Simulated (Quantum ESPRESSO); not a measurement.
# stanene, 1 layer: a series in biaxial strain, part 5 of 8

Wanted: a table for stanene, 1 layer against biaxial strain, and what can be fitted to it.

Quantum ESPRESSO 7.5; plane-wave DFT, PBE, GBRV ultrasoft pseudopotentials.

So far. Step 7 (SCF with pw.x, -4 %): By band count these two levels touch or overlap: there is no gap, and they are no band edges. Step 8 (Bands along a path, -4 %): By band count these two levels touch or overlap: there is no gap, and they are no band edges.

## 9. Relaxation with pw.x, -3 %

Level of this step: plane-wave DFT, PBE, GBRV ultrasoft pseudopotentials (Quantum ESPRESSO 7.5).

m1.relax.in reads:

```
&control
  prefix = 'm1.relax'
  outdir = './out'
  pseudo_dir = './pseudo'
  nstep = 40
  forc_conv_thr = 0.0003
  calculation = 'relax'
  tstress = .true.
/
&system
  ibrav = 0
  nat = 2
  ntyp = 1
  ecutwfc = 50
  ecutrho = 250
  occupations = 'smearing'
  smearing = 'fd'
  degauss = 0.002
/
&electrons
  conv_thr = 1e-09
  mixing_beta = 0.4
  electron_maxstep = 120
  mixing_mode = 'plain'
/
&ions
/
ATOMIC_SPECIES
  Sn  118.7100  sn_pbe_v1.4.uspp.F.UPF
CELL_PARAMETERS angstrom
  4.45889364969000 0.00000000000000 0.00000000000000
  -2.22944682533000 3.86151517366000 0.00000000000000
  0.00000000000000 0.00000000000000 15.85000000000000
ATOMIC_POSITIONS crystal
  Sn  0.666666666700 0.333333333300 0.471501985900
  Sn  0.333333333300 0.666666666700 0.528498014100
K_POINTS automatic
  6 6 1 0 0 0
```

The run is started by

```
> OMP_NUM_THREADS=1 mpirun -n 4 pw.x -nk 2 -in m1.relax.in > m1.relax.out
```

What it wrote:

```text
[banner, memory and clock lines left out]
Program PWSCF v.7.5 starts
[...]
Message from routine setup:
[...]
number of electrons       =        28.00
     number of Kohn-Sham states=           18
     kinetic-energy cutoff     =      50.0000  Ry
     charge density cutoff     =     250.0000  Ry
[...]
number of k points=     7  Fermi-Dirac smearing, width (Ry)=  0.0020
[...]
Dense  grid:   122863 G-vectors     FFT dimensions: (  45,  45, 160)
[...]
negative rho (up, down):  3.368E-04 0.000E+00
     Starting wfcs are   18 randomized atomic wfcs
[...]
negative rho (up, down):  1.937E-04 0.000E+00
[...]
estimated scf accuracy    <       2.26189457 Ry
[...]
negative rho (up, down):  2.387E-04 0.000E+00
[...]
estimated scf accuracy    <       0.17305812 Ry
[...]
negative rho (up, down):  3.392E-04 0.000E+00
[...]
estimated scf accuracy    <       0.01721681 Ry
[...]
negative rho (up, down):  3.532E-04 0.000E+00
[...]
estimated scf accuracy    <       0.00810557 Ry
[...]
negative rho (up, down):  3.918E-04 0.000E+00
[...]
estimated scf accuracy    <       0.00095229 Ry
[...]
negative rho (up, down):  3.996E-04 0.000E+00
[...]
estimated scf accuracy    <       0.00082514 Ry
[...]
negative rho (up, down):  4.069E-04 0.000E+00
[...]
estimated scf accuracy    <       0.00010926 Ry
[...]
negative rho (up, down):  4.127E-04 0.000E+00
[...]
estimated scf accuracy    <       0.00002264 Ry
[...]
negative rho (up, down):  4.140E-04 0.000E+00
[...]
estimated scf accuracy    <       0.00000084 Ry
[...]
negative rho (up, down):  4.155E-04 0.000E+00
[...]
estimated scf accuracy    <       0.00000051 Ry
[...]
negative rho (up, down):  4.160E-04 0.000E+00
[...]
estimated scf accuracy    <       0.00000002 Ry
[...]
negative rho (up, down):  4.163E-04 0.000E+00
[...]
estimated scf accuracy    <       0.00000003 Ry
[...]
negative rho (up, down):  4.164E-04 0.000E+00
[...]
estimated scf accuracy    <       0.00000003 Ry
[...]
negative rho (up, down):  4.165E-04 0.000E+00
[...]
estimated scf accuracy    <          5.1E-09 Ry
[...]
negative rho (up, down):  4.165E-04 0.000E+00
[...]
estimated scf accuracy    <          1.8E-09 Ry
[...]
negative rho (up, down):  4.166E-04 0.000E+00
[...]
estimated scf accuracy    <          1.9E-09 Ry
[...]
negative rho (up, down):  4.166E-04 0.000E+00
[...]
estimated scf accuracy    <          1.2E-09 Ry
[...]
negative rho (up, down):  4.166E-04 0.000E+00
[...]
the Fermi energy is    -1.3272 ev
!    total energy              =    -318.41487874 Ry
     estimated scf accuracy    <          8.5E-10 Ry
     smearing contrib. (-TS)   =      -0.00034570 Ry
     internal energy E=F+TS    =    -318.41453304 Ry
[...]
one-electron contribution =    -712.05345423 Ry
     hartree contribution      =     364.30007544 Ry
     xc contribution           =     -85.94581062 Ry
     ewald contribution        =     115.28465636 Ry
     convergence has been achieved in  18 iterations
     negative rho (up, down):  4.166E-04 0.000E+00
[...]
Total force =     0.022044     Total SCF correction =     0.000210
[...]
negative rho (up, down):  4.166E-04 0.000E+00
[...]
negative rho (up, down):  4.149E-04 0.000E+00
[...]
negative rho (up, down):  4.155E-04 0.000E+00
[...]
estimated scf accuracy    <       0.00001748 Ry
[...]
negative rho (up, down):  4.161E-04 0.000E+00
[...]
estimated scf accuracy    <       0.00000235 Ry
[...]
negative rho (up, down):  4.168E-04 0.000E+00
[...]
estimated scf accuracy    <       0.00000023 Ry
[...]
negative rho (up, down):  4.172E-04 0.000E+00
[...]
estimated scf accuracy    <       0.00000002 Ry
[...]
negative rho (up, down):  4.175E-04 0.000E+00
[...]
estimated scf accuracy    <          2.7E-09 Ry
[...]
negative rho (up, down):  4.179E-04 0.000E+00
[...]
the Fermi energy is    -1.3261 ev
!    total energy              =    -318.41535848 Ry
     estimated scf accuracy    <          2.3E-10 Ry
     smearing contrib. (-TS)   =      -0.00026516 Ry
     internal energy E=F+TS    =    -318.41509332 Ry
[...]
one-electron contribution =    -710.91299757 Ry
     hartree contribution      =     363.73086699 Ry
     xc contribution           =     -85.94115326 Ry
     ewald contribution        =     114.70819051 Ry
     convergence has been achieved in   6 iterations
     negative rho (up, down):  4.179E-04 0.000E+00
[...]
Total force =     0.021260     Total SCF correction =     0.000083
[...]
negative rho (up, down):  4.179E-04 0.000E+00
[...]
WARNING: bfgs curvature condition failed, Theta= 0.830
[...]
negative rho (up, down):  4.155E-04 0.000E+00
[...]
negative rho (up, down):  4.163E-04 0.000E+00
[...]
estimated scf accuracy    <       0.00001152 Ry
[...]
negative rho (up, down):  4.170E-04 0.000E+00
[...]
estimated scf accuracy    <       0.00000222 Ry
[...]
negative rho (up, down):  4.177E-04 0.000E+00
[...]
estimated scf accuracy    <       0.00000013 Ry
[...]
negative rho (up, down):  4.182E-04 0.000E+00
[...]
estimated scf accuracy    <          8.2E-09 Ry
[...]
negative rho (up, down):  4.185E-04 0.000E+00
[...]
estimated scf accuracy    <          2.0E-09 Ry
[...]
negative rho (up, down):  4.187E-04 0.000E+00
[...]
estimated scf accuracy    <          2.0E-10 Ry
[...]
negative rho (up, down):  4.188E-04 0.000E+00
[...]
estimated scf accuracy    <          4.9E-11 Ry
[...]
negative rho (up, down):  4.190E-04 0.000E+00
[...]
the Fermi energy is    -1.3198 ev
!    total energy              =    -318.41585188 Ry
     estimated scf accuracy    <          3.4E-12 Ry
     smearing contrib. (-TS)   =      -0.00017436 Ry
     internal energy E=F+TS    =    -318.41567752 Ry
[...]
one-electron contribution =    -709.65131586 Ry
     hartree contribution      =     363.10636398 Ry
     xc contribution           =     -85.93626970 Ry
     ewald contribution        =     114.06554405 Ry
     convergence has been achieved in   8 iterations
     negative rho (up, down):  4.190E-04 0.000E+00
[...]
Total force =     0.019352     Total SCF correction =     0.000009
[...]
negative rho (up, down):  4.190E-04 0.000E+00
[...]
negative rho (up, down):  4.127E-04 0.000E+00
[...]
negative rho (up, down):  4.141E-04 0.000E+00
[...]
estimated scf accuracy    <       0.00001407 Ry
[...]
negative rho (up, down):  4.154E-04 0.000E+00
[...]
estimated scf accuracy    <       0.00000361 Ry
[...]
negative rho (up, down):  4.166E-04 0.000E+00
[...]
estimated scf accuracy    <       0.00000008 Ry
[...]
negative rho (up, down):  4.175E-04 0.000E+00
[...]
estimated scf accuracy    <       0.00000003 Ry
[...]
negative rho (up, down):  4.181E-04 0.000E+00
[...]
estimated scf accuracy    <          3.0E-09 Ry
[...]
negative rho (up, down):  4.184E-04 0.000E+00
[...]
estimated scf accuracy    <          2.3E-10 Ry
[...]
negative rho (up, down):  4.190E-04 0.000E+00
[...]
the Fermi energy is    -1.3023 ev
!    total energy              =    -318.41648636 Ry
     estimated scf accuracy    <          3.8E-11 Ry
     smearing contrib. (-TS)   =      -0.00007582 Ry
     internal energy E=F+TS    =    -318.41641054 Ry
[...]
one-electron contribution =    -707.74375159 Ry
     hartree contribution      =     362.17163075 Ry
     xc contribution           =     -85.92947837 Ry
     ewald contribution        =     113.08518867 Ry
     convergence has been achieved in   7 iterations
     negative rho (up, down):  4.190E-04 0.000E+00
[...]
Total force =     0.015349     Total SCF correction =     0.000043
[...]
negative rho (up, down):  4.190E-04 0.000E+00
[...]
negative rho (up, down):  4.041E-04 0.000E+00
[...]
negative rho (up, down):  4.070E-04 0.000E+00
[...]
estimated scf accuracy    <       0.00002564 Ry
[...]
negative rho (up, down):  4.106E-04 0.000E+00
[...]
estimated scf accuracy    <       0.00000680 Ry
[...]
negative rho (up, down):  4.125E-04 0.000E+00
[...]
estimated scf accuracy    <       0.00000015 Ry
[...]
negative rho (up, down):  4.141E-04 0.000E+00
[...]
estimated scf accuracy    <       0.00000004 Ry
[...]
negative rho (up, down):  4.150E-04 0.000E+00
[...]
estimated scf accuracy    <          7.7E-09 Ry
[...]
negative rho (up, down):  4.157E-04 0.000E+00
[...]
estimated scf accuracy    <          9.2E-10 Ry
[...]
negative rho (up, down):  4.166E-04 0.000E+00
[...]
the Fermi energy is    -1.2669 ev
!    total energy              =    -318.41711779 Ry
     estimated scf accuracy    <          3.4E-11 Ry
     smearing contrib. (-TS)   =      -0.00001672 Ry
     internal energy E=F+TS    =    -318.41710108 Ry
[...]
one-electron contribution =    -704.82933167 Ry
     hartree contribution      =     360.75296918 Ry
     xc contribution           =     -85.91971105 Ry
     ewald contribution        =     111.57897247 Ry
     convergence has been achieved in   7 iterations
     negative rho (up, down):  4.166E-04 0.000E+00
[...]
Total force =     0.007621     Total SCF correction =     0.000016
[...]
negative rho (up, down):  4.166E-04 0.000E+00
[...]
negative rho (up, down):  4.025E-04 0.000E+00
[...]
negative rho (up, down):  4.046E-04 0.000E+00
[...]
estimated scf accuracy    <       0.00002455 Ry
[...]
negative rho (up, down):  4.073E-04 0.000E+00
[...]
estimated scf accuracy    <       0.00000648 Ry
[...]
negative rho (up, down):  4.091E-04 0.000E+00
[...]
estimated scf accuracy    <       0.00000017 Ry
[...]
negative rho (up, down):  4.104E-04 0.000E+00
[...]
estimated scf accuracy    <       0.00000002 Ry
[...]
negative rho (up, down):  4.113E-04 0.000E+00
[...]
estimated scf accuracy    <          2.0E-09 Ry
[...]
negative rho (up, down):  4.119E-04 0.000E+00
[...]
estimated scf accuracy    <          2.9E-10 Ry
[...]
negative rho (up, down):  4.122E-04 0.000E+00
[...]
estimated scf accuracy    <          8.3E-11 Ry
[...]
negative rho (up, down):  4.128E-04 0.000E+00
[...]
the Fermi energy is    -1.2283 ev
!    total energy              =    -318.41730679 Ry
     estimated scf accuracy    <          1.2E-11 Ry
     smearing contrib. (-TS)   =      -0.00000342 Ry
     internal energy E=F+TS    =    -318.41730337 Ry
[...]
one-electron contribution =    -701.87864682 Ry
     hartree contribution      =     359.31800252 Ry
     xc contribution           =     -85.90999748 Ry
     ewald contribution        =     110.05333841 Ry
     convergence has been achieved in   8 iterations
     negative rho (up, down):  4.128E-04 0.000E+00
[...]
Total force =     0.000696     Total SCF correction =     0.000018
[...]
negative rho (up, down):  4.128E-04 0.000E+00
[...]
negative rho (up, down):  4.131E-04 0.000E+00
[...]
negative rho (up, down):  4.132E-04 0.000E+00
[...]
estimated scf accuracy    <       0.00000017 Ry
[...]
negative rho (up, down):  4.133E-04 0.000E+00
[...]
estimated scf accuracy    <       0.00000004 Ry
[...]
negative rho (up, down):  4.133E-04 0.000E+00
[...]
estimated scf accuracy    <          9.2E-10 Ry
[...]
negative rho (up, down):  4.133E-04 0.000E+00
[...]
estimated scf accuracy    <          2.4E-10 Ry
[...]
negative rho (up, down):  4.133E-04 0.000E+00
[...]
estimated scf accuracy    <          5.0E-11 Ry
[...]
negative rho (up, down):  4.132E-04 0.000E+00
[...]
the Fermi energy is    -1.2316 ev
!    total energy              =    -318.41730823 Ry
     estimated scf accuracy    <          1.4E-11 Ry
     smearing contrib. (-TS)   =      -0.00000389 Ry
     internal energy E=F+TS    =    -318.41730434 Ry
[...]
one-electron contribution =    -702.12859770 Ry
     hartree contribution      =     359.43959847 Ry
     xc contribution           =     -85.91081778 Ry
     ewald contribution        =     110.18251268 Ry
     convergence has been achieved in   6 iterations
     negative rho (up, down):  4.132E-04 0.000E+00
[...]
Total force =     0.000047     Total SCF correction =     0.000017
[...]
negative rho (up, down):  4.132E-04 0.000E+00
[...]
```

Wall time 83 s (4 MPI ranks of Arm Neoverse V1, shared host); peak memory 0.65 GiB; 5.5 min of CPU time.

Relaxation path:

| step | energy less that of the first step (eV) | largest force (eV/Å) |
| --- | --- | --- |
| 1 | 0.0000 | 0.4008 |
| 2 | -0.0065 | 0.3865 |
| 3 | -0.0132 | 0.3518 |
| 4 | -0.0219 | 0.2791 |
| 5 | -0.0305 | 0.1386 |
| 6 | -0.0330 | 0.0127 |
| 7 | -0.0331 | 0.0009 |

The atoms that moved most (Å):

| atom | dx | dy | dz | length |
| --- | --- | --- | --- | --- |
| Sn1 | 0.000 | 0.000 | -0.070 | 0.070 |
| Sn2 | 0.000 | 0.000 | 0.070 | 0.070 |

Final coordinates:

```cif
data_structure
_symmetry_space_group_name_H-M 'P 1'
_symmetry_Int_Tables_number 1
_cell_length_a 4.4589
_cell_length_b 4.4589
_cell_length_c 15.8500
_cell_angle_alpha 90.000
_cell_angle_beta 90.000
_cell_angle_gamma 120.000
_cell_volume 272.91
loop_
_atom_site_label
_atom_site_type_symbol
_atom_site_fract_x
_atom_site_fract_y
_atom_site_fract_z
_atom_site_occupancy
Sn1 Sn 0.66667 0.33333 0.46710 1
Sn2 Sn 0.33333 0.66667 0.53290 1
```

The relaxation lowers the energy by 17 meV an atom.

Numbers from this step:

- free energy: -4332.2882 eV
- Fermi energy: -1.232 eV

## 10. Ground state, -3 %

m1.scf.in reads:

```
&control
  prefix = 'm1.scf'
  outdir = './out'
  pseudo_dir = './pseudo'
  calculation = 'scf'
  tprnfor = .true.
/
&system
  ibrav = 0
  nat = 2
  ntyp = 1
  ecutwfc = 40
  ecutrho = 200
  occupations = 'smearing'
  smearing = 'fd'
  degauss = 0.002
  nbnd = 18
/
&electrons
  conv_thr = 1e-09
  mixing_beta = 0.4
  electron_maxstep = 120
  mixing_mode = 'plain'
/
ATOMIC_SPECIES
  Sn  118.7100  sn_pbe_v1.4.uspp.F.UPF
CELL_PARAMETERS angstrom
  4.45889364969000 0.00000000000000 0.00000000000000
  -2.22944682533000 3.86151517366000 0.00000000000000
  0.00000000000000 0.00000000000000 15.85000000000000
ATOMIC_POSITIONS crystal
  Sn  0.666666666700 0.333333333300 0.467098516000
  Sn  0.333333333300 0.666666666700 0.532901484000
K_POINTS automatic
  6 6 1 0 0 0
```

The run is started by

```
> OMP_NUM_THREADS=1 mpirun -n 4 pw.x -nk 2 -in m1.scf.in > m1.scf.out
```

What it wrote:

```text
[banner, memory and clock lines left out]
Program PWSCF v.7.5 starts
[...]
Message from routine setup:
[...]
number of electrons       =        28.00
     number of Kohn-Sham states=           18
     kinetic-energy cutoff     =      40.0000  Ry
     charge density cutoff     =     200.0000  Ry
[...]
number of k points=     7  Fermi-Dirac smearing, width (Ry)=  0.0020
[...]
Dense  grid:    87789 G-vectors     FFT dimensions: (  40,  40, 135)
[...]
negative rho (up, down):  3.348E-04 0.000E+00
     Starting wfcs are   18 randomized atomic wfcs
[...]
estimated scf accuracy    <       2.30462500 Ry
[...]
estimated scf accuracy    <       0.17408780 Ry
[...]
estimated scf accuracy    <       0.01343829 Ry
[...]
negative rho (up, down):  4.880E-06 0.000E+00
[...]
estimated scf accuracy    <       0.00107870 Ry
[...]
negative rho (up, down):  3.879E-05 0.000E+00
[...]
estimated scf accuracy    <       0.00013268 Ry
[...]
negative rho (up, down):  3.078E-05 0.000E+00
[...]
estimated scf accuracy    <       0.00011615 Ry
[...]
negative rho (up, down):  4.339E-05 0.000E+00
[...]
estimated scf accuracy    <       0.00000207 Ry
[...]
negative rho (up, down):  4.330E-05 0.000E+00
[...]
estimated scf accuracy    <       0.00000055 Ry
[...]
negative rho (up, down):  4.502E-05 0.000E+00
[...]
estimated scf accuracy    <       0.00000006 Ry
[...]
negative rho (up, down):  4.604E-05 0.000E+00
[...]
estimated scf accuracy    <       0.00000014 Ry
[...]
negative rho (up, down):  4.665E-05 0.000E+00
[...]
estimated scf accuracy    <          8.0E-09 Ry
[...]
negative rho (up, down):  4.761E-05 0.000E+00
[...]
the Fermi energy is    -1.2321 ev
!    total energy              =    -318.40487384 Ry
     estimated scf accuracy    <          8.6E-10 Ry
     smearing contrib. (-TS)   =      -0.00000392 Ry
     internal energy E=F+TS    =    -318.40486993 Ry
[...]
one-electron contribution =    -702.11991846 Ry
     hartree contribution      =     359.44588097 Ry
     xc contribution           =     -85.91334505 Ry
     ewald contribution        =     110.18251262 Ry
     convergence has been achieved in  12 iterations
     negative rho (up, down):  4.761E-05 0.000E+00
[...]
Total force =     0.000026     Total SCF correction =     0.000116
[...]
```

The job ended after 11 s (4 MPI ranks; peak memory 0.3 GiB; 44 s of CPU time).

This step gave:

| Property | Result |
| --- | --- |
| free energy | -4332.1190 eV |
| valence top, on the run's zero | -1.046 eV |
| conduction bottom, on the run's zero | -1.438 eV |

By band count these two levels touch or overlap: there is no gap, and they are no band edges.

## 11. Self-consistent run, -3 %

Level of this step: plane-wave DFT, PBE, PseudoDojo fully relativistic norm-conserving pseudopotentials (Quantum ESPRESSO 7.5).

m1.soc.in is the input of step 10 with these lines changed:

```diff
@@ -1,3 +1,3 @@
 &control
-  prefix = 'm1.scf'
+  prefix = 'm1.soc'
   outdir = './out'
@@ -11,4 +11,4 @@
   ntyp = 1
-  ecutwfc = 40
-  ecutrho = 200
+  ecutwfc = 64
+  ecutrho = 256
   occupations = 'smearing'
@@ -16,6 +16,8 @@
   degauss = 0.002
-  nbnd = 18
+  noncolin = .true.
+  lspinorb = .true.
+  nbnd = 34
 /
 &electrons
-  conv_thr = 1e-09
+  conv_thr = 1e-07
   mixing_beta = 0.4
@@ -25,3 +27,3 @@
 ATOMIC_SPECIES
-  Sn  118.7100  sn_pbe_v1.4.uspp.F.UPF
+  Sn  118.7100  Sn.dojo-fr-pbe-0.4-standard.upf
 CELL_PARAMETERS angstrom
```

The run is started by

```
> OMP_NUM_THREADS=1 mpirun -n 4 pw.x -nk 2 -in m1.soc.in > m1.soc.out
```

What it wrote:

```text
[banner, memory and clock lines left out]
Program PWSCF v.7.5 starts
[...]
Message from routine setup:
[...]
number of electrons       =        28.00
     number of Kohn-Sham states=           34
     kinetic-energy cutoff     =      64.0000  Ry
     charge density cutoff     =     256.0000  Ry
[...]
number of k points=     7  Fermi-Dirac smearing, width (Ry)=  0.0020
[...]
Dense  grid:   127533 G-vectors     FFT dimensions: (  45,  45, 160)
[...]
negative rho (up, down):  4.048E-06 0.000E+00
     Starting wfcs are   36 randomized atomic wfcs
[...]
negative rho (up, down):  1.182E-07 0.000E+00
[...]
estimated scf accuracy    <       0.03568719 Ry
[...]
estimated scf accuracy    <       0.00718492 Ry
[...]
estimated scf accuracy    <       0.00043399 Ry
[...]
estimated scf accuracy    <       0.00007981 Ry
[...]
estimated scf accuracy    <       0.00001989 Ry
[...]
estimated scf accuracy    <       0.00000054 Ry
[...]
estimated scf accuracy    <       0.00000028 Ry
[...]
the Fermi energy is    -1.2778 ev
!    total energy              =    -315.00656909 Ry
     estimated scf accuracy    <       0.00000004 Ry
     smearing contrib. (-TS)   =      -0.00016388 Ry
     internal energy E=F+TS    =    -315.00640521 Ry
[...]
one-electron contribution =    -688.65976557 Ry
     hartree contribution      =     351.46041388 Ry
     xc contribution           =     -87.98956616 Ry
     ewald contribution        =     110.18251264 Ry
     convergence has been achieved in   8 iterations
[...]
Total force =     0.000838     Total SCF correction =     0.000845
[...]
```

Wall time 41 s (4 MPI ranks); peak memory 0.85 GiB; 2.7 min of CPU time.

This step gave:

```
free energy                          : -4285.8827 eV
energy at zero smearing              : -4285.8816 eV
Fermi energy                         : -1.278 eV
valence top, on the run's zero       : -0.7508 eV
conduction bottom, on the run's zero : -1.329 eV
```

By band count these two levels touch or overlap: there is no gap, and they are no band edges.

(Part 5 of 8 ends here.)

[Logs are printed without paths, hosts, clocks, repeated set-up lines and the standing remarks that a program may print on its own settings, such as how far it seeks lower states.]

[Hosts, paths, dates, database ids (printed as entryN), source tags and the programs' standing remarks are cut or masked in the printed files.]

[Maps of the electrostatic potential energy from the unnamed code leave out the sawtooth potential of an applied field or a dipole correction, so their vacuum need not be flat; planar profiles and work functions include it.]
